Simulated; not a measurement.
**Li₂ZnO₂: phonons across the zone**

Level of theory: DFT PBE, scalar-relativistic, plane waves, PAW. Settings: 420 eV plane-wave cutoff, Γ-centred 6×6×6 mesh, fixed occupations. No spin polarisation. Phonons by linear response, acoustic sum rule imposed.

Relaxed structure:
```xyz
10
Lattice="3.7068 -3.1728 -0.0026 3.7068 3.1728 -0.0026 -1.8596 0.0000 4.9435" Properties=species:S:1:pos:R:3 pbc="T T T"
Li    0.0828    1.6059    4.8910
Li    0.0828   -1.6059    4.8910
Li    3.8344    0.0000    0.5344
Li    5.6418    0.0000    2.9092
Zn    0.0661    0.0000    0.6176
Zn    1.9425    0.0000    2.9665
O     1.9428    1.5772    4.1056
O     5.6684    0.0000    1.0645
O     1.9428   -1.5772    4.1056
O     1.9258    0.0000    1.0798
```

It was reached by relaxing an invented guess, and it needn't be the stable form of this composition.

Force constants from linear response on a 2×2×2 q mesh.

(1) Is the structure dynamically stable on the q mesh?

(2) Give the frequencies (cm⁻¹) at the zone-boundary points of high symmetry (interpolated where a point lies off the q mesh).

Results:

(1) Yes, on this mesh: no mode is imaginary.

(2)
```tsv
point	q	frequencies
C	-0.459 0.459 0.000	83 88 115 129 138 159 213 226 239 244 278 296 308 334 339 376 388 404 437 447 452 458 485 509 514 542 574 585 608 624
C2	-0.541 -0.459 0.000	83 88 115 129 138 159 213 226 239 244 278 296 308 334 339 376 388 404 437 447 452 458 485 509 514 542 574 585 608 624
Y2	-0.500 -0.500 0.000	83 86 116 128 138 160 211 228 240 241 278 300 305 334 338 378 386 404 438 448 454 457 484 510 513 540 573 584 608 624
M2	-0.500 -0.500 0.500	81 83 108 128 150 167 190 204 216 241 272 315 334 338 355 366 369 411 413 446 454 462 498 513 513 532 553 574 595 647
D	-0.644 -0.356 0.500	88 102 106 133 140 161 197 203 240 242 286 299 326 340 355 364 372 391 419 442 449 469 498 504 531 550 557 572 603 645
D2	-0.356 0.356 0.500	88 102 106 133 140 161 197 203 240 242 286 299 326 340 355 364 372 391 419 442 449 469 498 504 531 550 557 572 603 645
A	0.000 0.000 0.500	39 57 108 117 129 165 191 243 243 267 283 294 297 312 336 367 368 387 393 439 443 482 504 512 540 563 576 591 610 661
L2	-0.500 0.000 0.500	91 104 112 142 143 161 197 210 250 260 289 294 308 335 349 362 370 381 410 436 448 464 505 515 528 535 577 595 603 658
V2	-0.500 0.000 0.000	79 91 97 130 138 150 193 234 242 269 282 297 317 336 350 367 374 397 416 422 450 475 494 525 528 536 560 599 616 649
```

The PBE phonon run behind this took 28 min of wall time on 4 threads of Intel Xeon Platinum 8488C (Sapphire Rapids), with a peak memory of 2.5 GiB. Command: `dft run input.yaml --threads 4 --pin off --max-ram 8192MiB --backend cpu --events-out ev --progress --plain --runs-dir out`. The host was shared, and the program was a development build.
